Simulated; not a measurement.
input.yaml

```yaml
crystal:
  lattice:
    - [0.0, 3.0298054557, 3.0298054557]
    - [3.0298054557, 0.0, 3.0298054557]
    - [3.0298054557, 3.0298054557, 0.0]
  atoms:
    - { symbol: Ta, position: [0.125, 0.125, 0.125] }
    - { symbol: Ta, position: [0.875, 0.875, 0.875] }
hamiltonian:
  xc: r2scan
  pseudopotentials:
    kind: paw
    paw:
      Ta: "pseudopotentials/Ta.paw"
basis:
  ecutwfc: 500
  fft_grid_basis: typed
kpoints:
  mp_grid: { grid: [10, 10, 10], shift: [0, 0, 0] }
magnetization:
  spin_polarized: false
scf:
  occupations: { method: fermi_dirac, width: 0.1 }
  lower_state_search: "off"
output:
  stress: true
```

and its output:

```
Engine: dft, x86_64-unknown-linux-gnu
Pseudopotentials: kind: paw
Pseudopotential: Ta, paw, valence charge 13, recommended cutoff 500 eV (meta_gga) 
Functional definition: r2SCAN
  parameter k0 = 0.174
  parameter k1 = 0.065
  parameter a1 = 4.9479
  exchange = r2scan_x(k0 = k0, k1 = k1, a1 = a1)
  correlation = r2scan_c
Crystal: 2 atoms, lattice volume = 55.626 Å³
Basis set: ecut = 500 eV, 1411 PW (Γ), exchange–correlation on 128×128×128 points (64 copies of the dense FFT grid, shifted against one another)
Bands: 17, of which v1, the nominal top of the filled ones, is band 13 counted from 1 (12 counted from 0)
Symmetry: 48 space group operations
Space group: Fd-3m (ITA 227), of the structure as read, at distance tolerance 3.8e-5 Å
k-points: 47 of 1000
Non-local potential: Ta, projectors of the file, l = 0: 3, l = 1: 2, l = 2: 2, l = 3: 1
PAW form: soft (Blöchl's): semilocal exchange-correlation on the pseudo side does not see the compensation charge
PAW frozen core: Ta, regenerated for the run's functional (the file was generated under x = pbe(κ = 0.804, μ = 0.2195149727645171), c = pbe(β = 0.06672455060314922))
PAW one-centre angular grid: Ta, 590 points (default); XC on 160 Gauss nodes
Initial density: superposition of atomic densities (neutral atoms: chi_scale 0, normalization atom), corrected by the library's trained network
Initial wavefunctions: pseudopotential atomic-orbital guess
Functional: x = r2scan, c = r2scan; τ floored in thin density (d = 2e-4 eV/Å³)
SCF iter   1: F=-19882.436308 eV  HF=-19882.411816 eV  |F-HF|=2.45e-2  |Δ(HF+E_count)|=         —  Δρ=5.41e-3  dr2=4.93e-3  dr2_τ=1.97e-2  ethr=1.77e-3  ⟨swp⟩=5.1  Hψ=4200  notcnv=0
SCF iter   2: F=-19882.437480 eV  HF=-19882.436612 eV  |F-HF|=8.68e-4  |Δ(HF+E_count)|=   2.48e-2  Δρ=3.09e-3  dr2=1.86e-3  dr2_τ=2.36e-4  ethr=1.90e-5  ⟨swp⟩=2.9  Hψ=2067  notcnv=0
SCF iter   3: F=-19882.437574 eV  HF=-19882.437511 eV  |F-HF|=6.32e-5  |Δ(HF+E_count)|=   8.99e-4  Δρ=5.34e-4  dr2=1.94e-4  dr2_τ=3.23e-5  ethr=7.16e-6  ⟨swp⟩=2.1  Hψ=1173  notcnv=0
SCF iter   4: F=-19882.437618 eV  HF=-19882.437598 eV  |F-HF|=2.04e-5  |Δ(HF+E_count)|=   8.68e-5  Δρ=2.61e-4  dr2=5.01e-5  dr2_τ=8.29e-7  ethr=7.46e-7  ⟨swp⟩=2.0  Hψ=1183  notcnv=0
SCF iter   5: F=-19882.437632 eV  HF=-19882.437631 eV  |F-HF|=8.04e-7  |Δ(HF+E_count)|=   3.28e-5  Δρ=4.56e-5  dr2=1.70e-6  dr2_τ=1.21e-7  ethr=1.93e-7  ⟨swp⟩=2.0  Hψ=1049  notcnv=0
SCF iter   6: F=-19882.437632 eV  HF=-19882.437632 eV  |F-HF|=3.09e-7  |Δ(HF+E_count)|=   1.04e-6  Δρ=3.42e-5  dr2=3.03e-7  dr2_τ=4.33e-8  ethr=6.55e-9  ⟨swp⟩=2.0  Hψ=1058  notcnv=0
SCF iter   7: F=-19882.437632 eV  HF=-19882.437632 eV  |F-HF|=5.54e-8  |Δ(HF+E_count)|=   3.40e-7  Δρ=1.40e-5  dr2=5.30e-8  dr2_τ=5.58e-9  ethr=3.85e-10  ⟨swp⟩=4.7  Hψ=2705  notcnv=0
SCF 1 converged in 7 iterations: F = -19882.437632 eV  dr2 = 5.30e-8
SCF converged after 7 iterations
Free energy (F): -19882.437632 eV
Harris-Foulkes:  -19882.437632 eV  (|F-HF|=5.54e-8)
Internal energy: -19882.316540 eV  (E = F + TS)
E sigma→0 (E₀):  -19882.377086 eV
Entropy (-TS):   -0.121092 eV (-60.546 meV/atom)
Fermi energy:    10.569380 eV
--- Per-component energies (eV) ---
  E_band       = -432.380378
  E_kinetic    = 729.334122
  E_local      = -1923.600543  (includes V_loc(G=0)·N_el)
  E_nonlocal   = 35.688403
  E_hartree    = 690.405677
  E_xc         = -403.404230
  E_vxc        = -437.547648  (∫ρ·V_xc dr)
  E_paw        = -16845.889164  (= ΣΔE_a)
  E_vpaw       = -240.054765  (= ΣTr[D̂ρ^β])
  E_aug_tail   = 0.000156  (compensation charges beyond the density's cutoff)
  E_vtau       = 22.992735  (kinetic-family band-sum trace: ∫τ·v_τ [+ j·A + Jᵃ·Aᵃ] dr)
  E_ewald      = -2163.338400
  E_core_change = -1.512561  (= ΣΔE_core)
  E_smearing   = -0.121092  (= −TS)
  E_closure    = -0.000000  (closes the sum)
  Σ components = -19882.437632   (vs F -19882.437632, Δ=0.00e0)
--- Stress (GPa, compression-positive) ---
       -0.005659      -0.000000       0.000000
        0.000000      -0.005659      -0.000000
       -0.000000      -0.000000      -0.005659
  P = ⅓ Tr σ = -0.0057 GPa (-0.057 kbar)
```

Command:

```sh
dft run input.yaml --threads 1 --pin off --max-ram 3584MiB --backend cpu --events-out ev --progress --plain --runs-dir out
```

On 1 thread of Intel(R) Xeon(R) Platinum 8259CL CPU @ 2.50GHz (Skylake/Cascade Lake) (shared host) this took about 9.5 s of wall time and 9.5 s of CPU time.
